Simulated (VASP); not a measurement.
Here is a VASP 6.6.1 calculation.

File INCAR:

```
SYSTEM = InP
  PREC = Accurate
  ENCUT = 520
  EDIFF = 1E-6
  ISMEAR = 0
  SIGMA = 0.02
  LREAL = .False.
  LASPH = .True.
  NELM = 100
  ALGO = Fast
  ISIF = 2
  LWAVE = .False.
  LCHARG = .False.
  LDIPOL = .True.
  IDIPOL = 3
  DIPOL = 0.5 0.5 0.500
  GGA = CA
  NBANDS = 16
```

KPOINTS

```
Automatic mesh
0
Gamma
  9 9 1
  0 0 0
```

The input POSCAR:

```
InP
1.0
    4.0790000000      0.0000000000      0.0000000000
   -2.0395000000      3.5325176220      0.0000000000
    0.0000000000      0.0000000000     28.0000000000
In P
1 1
Direct
    0.3333333333      0.6666666667      0.5153035714
    0.6666666667      0.3333333333      0.4846964286
```

Potentials or basis: VASP PAW LDA potentials, release 64 (In_d, P).

Command:

```console
$ cat potpaw_LDA.64/In_d/POTCAR potpaw_LDA.64/P/POTCAR > POTCAR
$ mpirun -np 1 vasp_std > vasp.out
```

(1) What does it give for the largest force?

(2) Predict the band gap on the k mesh.

## Answers

(1) 1.018 eV/Å.

(2) 1.15 eV, indirect (least direct gap 1.31 eV).

Caveat: spin-orbit coupling is left out, which moves the levels of the heavy elements.

The LDA single point behind this (2 atoms in its input) took 4.7 min of wall time on one MPI rank of Intel Xeon Platinum 8375C (Ice Lake). The host was shared, so the time is rough.
